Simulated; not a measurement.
AuCu3-type HfGe3

Level of theory: DFT, PBE, scalar-relativistic, no spin polarisation; plane waves to 420 eV with PAW datasets, 8×8×8 k-mesh, Gaussian smearing of 0.05 eV. The datasets are the program's generated set soft_2.

```
Hf Ge
1.0
     4.18939    0.00000    0.00000
     0.00000    4.18939    0.00000
     0.00000    0.00000    4.18939
Hf Ge
1 3
Direct
  0.00000 0.00000 0.00000
  0.00000 0.50000 0.50000
  0.50000 0.50000 0.00000
  0.50000 0.00000 0.50000
```

This is a trial structure made by placing the elements on a prototype's sites, so it needn't be the stable form.

The geometry was relaxed with PBE and stays fixed; the gap of the first row includes a band path, the others are on their meshes. A negative pressure means that the level wants a smaller cell.

```json
{"level": "PBE", "k-mesh": "8×8×8", "gap (eV)": "metal", "P (GPa)": "0.0", "f electrons (Löwdin)": "14.00", "rough cost (core-min)": "–"}
{"level": "HSE06", "k-mesh": "6×6×6", "gap (eV)": "metal", "P (GPa)": "-2.5", "f electrons (Löwdin)": "14.00", "rough cost (core-min)": "2.4"}
{"level": "PBEsol", "k-mesh": "8×8×8", "gap (eV)": "metal", "P (GPa)": "-4.3", "f electrons (Löwdin)": "14.00", "rough cost (core-min)": "0.11"}
{"level": "r²SCAN", "k-mesh": "8×8×8, 500 eV", "gap (eV)": "metal", "P (GPa)": "-2.8", "f electrons (Löwdin)": "14.00", "rough cost (core-min)": "0.26"}
```

Question: Give the gap and the pressure for LDA (8×8×8).

Answer: Gap zero (metallic), pressure -6.7 GPa; cost of the order of 6 core-seconds.

Question: Give the gap and the pressure for PBE with spin–orbit coupling (8×8×8).

Answer: Gap zero (metallic), pressure 0.0 GPa; cost roughly 60 core-seconds.

**Reading the ladder.**

To first order a pressure P at this geometry moves the equilibrium volume by ΔV/V ≈ P/B0, with B0 = 91 GPa from PBE's equation of state: r²SCAN −2.82/91.0 = −3.1 %, about 17.8 Å³/atom; PBEsol −4.28/91.0 = −4.7 %, about 17.5 Å³/atom; LDA −6.72/91.0 = −7.4 %, about 17.0 Å³/atom; HSE06 −2.52/91.0 = −2.8 %, about 17.9 Å³/atom (from 18.38). These are estimates, not relaxations, and those over 6 % overshoot where the cell shrinks, since it stiffens.

The pressures rise from LDA over PBEsol to PBE. The gradient terms favour an uneven density and so weaken the binding; PBEsol's are smaller than PBE's, and LDA has none.

The hybrid's mesh is coarser. The hybrid's pressure is less tightly converged. Pressures are a third of the stress tensor's trace; costs are rough, on shared cores (Arm Neoverse V2).
